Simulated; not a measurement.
Computed with an electronic-structure code, DFT PBE, scalar-relativistic, plane waves, PAW. Settings: cutoff 420 eV, Γ-centred meshes spaced at most about 0.3 Å⁻¹, and about 0.25 Å⁻¹ or finer for metals (2π included), Gaussian smearing. No spin polarisation.

The zero of energy is the elements' standard structures at the same level; no fitted shifts are applied.

These are static total energies at zero pressure. Larger cells and other orderings weren't all tried, so the list isn't exhaustive. No dispersion correction is applied, so the spacing and binding between layers, chains or molecules are poorly described. The reference form of As is held partly by dispersion forces, which this level lacks.

A search for AlAs5 gave 10 distinct relaxed structures. Coordination counts As atoms around Al (those within 1.25 times the shortest such distance or 1.15 times the sum of covalent radii). Cells relaxed within their symmetry can be saddle points.

**Question.** Which structure of AlAs5 came out lowest?

**Answer.** The one with space group P-3m1 (No. 164), reached from: a cell proposed by chemical analogy. It has a = 3.873 Å, c = 22.139 Å, 24.0 Å³/atom, no gap on the mesh. Al is surrounded by 3 As at 2.42 Å, 1 As at 2.69 Å and 3 Al at 2.85 Å; As on its first site is surrounded by 3 As at 2.57 Å; As on its second site has 3 As at 2.57 Å; As on its third site is surrounded by 3 Al at 2.42 Å and 1 Al at 2.69 Å; 2 more sites not described. Its energy over the elements is −0.08 eV/atom. Whether it is stable depends on the other phases of the system, which aren't compared here. An observed structure of this formula, if there is one, may be missing.

Space group P-3m1 (No. 164). a = 3.873 Å, b = 3.873 Å, c = 22.139 Å, α = 90.00°, β = 90.00°, γ = 120.00°
```
atom  site  symmetry       x       y       z
  Al    2d       3m.  0.3333  0.6667  0.0398
  As    2c       3m.  0.0000  0.0000  0.3918
  As    2d       3m.  0.3333  0.6667  0.4491
  As    2d       3m.  0.6667  0.3333  0.0817
  As    2d       3m.  0.3333  0.6667  0.2320
  As    2d       3m.  0.3333  0.6667  0.7098
```

**Question.** How much higher is the P6/mmm structure with 19.4 Å³/atom and coordination Al 8 (reached from: random cell)?

**Answer.** 241 meV/atom. It has no gap on its mesh.

**Question.** How much higher is the P-6m2 structure with 24.4 Å³/atom and coordination Al 5 (reached from: random cell)?

**Answer.** 170 meV/atom. It has no gap on its mesh. It holds As–As nets (shortest 2.46 Å).

Some types were kept out of the candidates beforehand, so the set may lack a known form.
